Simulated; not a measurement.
A set of 12 reactions (ligand exchange), with CCSD(T)/CBS values in kJ/mol:

```json
{"reaction": "`N#C[SiH2][GaH2]` + NH₃ → `N[SiH2][GaH2]` + `C#N`", "ΔE": "7.1"}
{"reaction": "`[OH][Ge][Cl]` + `O[SiH3]` → `[OH][Ge][O][SiH3]` + HCl", "ΔE": "23.0"}
{"reaction": "`F[CH2][GeH2][Cl]` + HBr → `F[CH2][GeH2][Br]` + HCl", "ΔE": "-13.8"}
{"reaction": "`[OH][Al]([Br])[O][SiH3]` + HCl → `[OH][Al]([Cl])[Br]` + `O[SiH3]`", "ΔE": "-0.5"}
{"reaction": "`B[O][GeH2][F]` + HI → `[F][GeH2][I]` + `BO`", "ΔE": "-46.4"}
{"reaction": "`NC[SiH2]O` + `N[SiH2][AlH2]` → `O[SiH2]N[SiH2][AlH2]` + CH₃NH₂", "ΔE": "-81.5"}
{"reaction": "`C=C=C[O][InH][CH3]` + HCl → `[CH3][InH][Cl]` + `C=C=CO`", "ΔE": "-67.1"}
{"reaction": "`CN([Si](N)(O)O)[Si](N)(F)F` + CH₃OH → `CO[Si](N)(O)O` + `CN[Si](N)(F)F`", "ΔE": "-50.6"}
{"reaction": "`[OH][Zr]([Cl])([Cl])[I]` + NH₃ → `[NH2][Zr]([OH])([Cl])[Cl]` + HI", "ΔE": "86.5"}
{"reaction": "`FB(F)c1ccccc1` + `CC(=O)O` → `CC(=O)OB(F)F` + `c1ccccc1`", "ΔE": "-60.9"}
{"reaction": "`FC[SiH2]I` + H₂S → `FC[SiH2]S` + HI", "ΔE": "28.3"}
{"reaction": "`C[O][In]([CH3])[Cl]` + H₂S → `C[O][In]([CH3])[SH]` + HCl", "ΔE": "35.8"}
```

Computed with an electronic-structure code on PBE0-D4/def2-TZVP structures; ΔE is electronic, products minus reactants. CBS: MP2 limit from def2 TZ/QZ plus the TZ coupled-cluster correction, frozen cores. This one scheme is used for every species. Functionals use def2-TZVPP. B3LYP here is the variant with VWN-RPA as its local correlation; programs differ in this. Elements past krypton have def2 core potentials. For Br, Ga, Ge, I, In, Zr outer-core shells are correlated without core-valence functions, which leaves a few kJ/mol of doubt a bond. Scalar relativity is left out up to krypton. One conformer a species, not always the lowest.

**Question.** Give the mean, mean absolute and largest difference (level minus CCSD(T)/CBS, kJ/mol) for: PBE-D4, r2SCAN-D4, B3LYP-D4, ωB97X-V, ωB97M-V, PBE, PBE0, HF/def2-TZVPP, CCSD/def2-TZVPP, CCSD(T)/def2-TZVPP, HF/def2-QZVPP, SCS-MP2/def2-QZVPP, MP2/CBS(def2), CCSD/CBS(def2). (An estimate is asked.)

**Answer.** The calculation gave: 
```tsv
level	mean	mean absolute	largest
PBE-D4	0.3	6.6	-9.9
r2SCAN-D4	-0.5	3.0	-6.4
B3LYP-D4	-1.2	3.2	-12.5
ωB97X-V	-1.1	3.7	-11.3
ωB97M-V	-1.2	3.6	-11.9
PBE	-1.1	7.5	-13.8
PBE0	-1.8	6.5	-19.8
HF/def2-TZVPP	-5.5	10.4	-42.3
CCSD/def2-TZVPP	-1.5	4.1	9.6
CCSD(T)/def2-TZVPP	-0.1	3.0	9.2
HF/def2-QZVPP	-5.4	10.9	-41.4
SCS-MP2/def2-QZVPP	-0.3	2.2	-3.8
MP2/CBS(def2)	0.9	3.2	12.1
CCSD/CBS(def2)	-1.4	2.2	-8.0
```

The largest T1 diagnostic in the set is 0.016, for `[NH2][Zr]([OH])([Cl])[Cl]` (customary mark 0.02).

CCSD(T)/CBS is a level of theory with its own doubt, and the functionals carry their triple-zeta basis error, so these figures describe this set and don't rank the functionals.

Wall times of runs on species here (2 to 19 atoms): PBE-D4/def2-TZVPP single point (39 runs), 0.2 to 7.5 s each on 2 to 4 threads, plus one NVIDIA H100 GPU for 5 of the runs; wB97X-V/def2-TZVPP single point (39 runs), 0.45 to 19 s each on 2 to 4 threads, plus one NVIDIA H100 GPU for 5 of the runs; wB97M-V/def2-TZVPP single point (39 runs), 0.7 to 26 s each on 2 to 4 threads, plus one NVIDIA H100 GPU for 5 of the runs; PBE0-D4/def2-TZVP vibrational analysis (31 runs), 1.5 s to 3.5 min each on 2 to 4 threads, plus one NVIDIA H100 GPU for 4 of the runs. They ran on various AMD EPYC, Arm Neoverse and Intel Xeon processors (where recorded). Some hosts and some GPUs were shared, and the program was a development build.
